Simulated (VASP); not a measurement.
A run of VASP 6.6.1 is set up as follows.

Contents of POSCAR:

```
Li3Sb
1.0
    0.0000000000      3.2716755445      3.2716755445
    3.2716755445      0.0000000000      3.2716755445
    3.2716755445      3.2716755445      0.0000000000
Li Sb
3 1
Direct
    0.2500000000      0.2500000000      0.2500000000
    0.7500000000      0.7500000000      0.7500000000
    0.5000000000      0.5000000000      0.5000000000
    0.0000000000      0.0000000000      0.0000000000
```

File INCAR.step1:

```
PREC     = Accurate       # precision mode
ENCUT    = 520            # plane-wave cutoff, eV
EDIFF    = 1E-5           # SCF threshold, eV
ISMEAR   = 0              # smearing method
SIGMA    = 0.01           # smearing width, eV
LREAL    = F              # projectors in reciprocal space
LASPH    = T              # aspherical terms in the spheres
NELM     = 60             # most SCF steps
ALGO     = Normal         # electronic algorithm
ISIF     = 2              # what is computed and relaxed
LWAVE    = T              # write WAVECAR
LCHARG   = F              # write CHGCAR
NBANDS   = 15             # bands
GGA      = PE             # functional
```

The input INCAR.step2:

```
PREC     = Accurate       # precision mode
ENCUT    = 520            # plane-wave cutoff, eV
EDIFF    = 1E-7           # SCF threshold, eV
ISMEAR   = 0              # smearing method
SIGMA    = 0.01           # smearing width, eV
LREAL    = F              # projectors in reciprocal space
LASPH    = T              # aspherical terms in the spheres
NELM     = 60             # most SCF steps
ALGO     = Normal         # electronic algorithm
ISIF     = 2              # what is computed and relaxed
LWAVE    = F              # write WAVECAR
LCHARG   = F              # write CHGCAR
GGA      = PE             # functional
LHFCALC  = T              # exact exchange
HFSCREEN = 0.2079         # screening, 1/A
PRECFOCK = Normal       
NBANDS   = 15             # bands
ISTART   = 1
```

Contents of KPOINTS:

```
regular mesh
0
Gamma
  4 4 4
```

Potentials or basis: VASP PAW PBE potentials, release 64 (Li_sv, Sb).

Launch:

```bash
$ cat potpaw_PBE.64/Li_sv/POTCAR potpaw_PBE.64/Sb/POTCAR > POTCAR
$ cp INCAR.step1 INCAR
$ mpirun -np 1 vasp_std > vasp.out
$ cp INCAR.step2 INCAR
$ mpirun -np 1 vasp_std > vasp.out
```

Question: What does it give for the band gap on the k mesh?

Answer: 1.25 eV, indirect (least direct gap 3.10 eV).

Caveat: spin-orbit coupling is left out, which moves the levels of the heavy elements. A k mesh can miss the band edges.

The HSE06 single point behind this (4 atoms in its input) took 9 min (wall time) on one MPI rank of Intel Xeon Platinum 8559C (Emerald Rapids). The host was shared, so the time is rough.
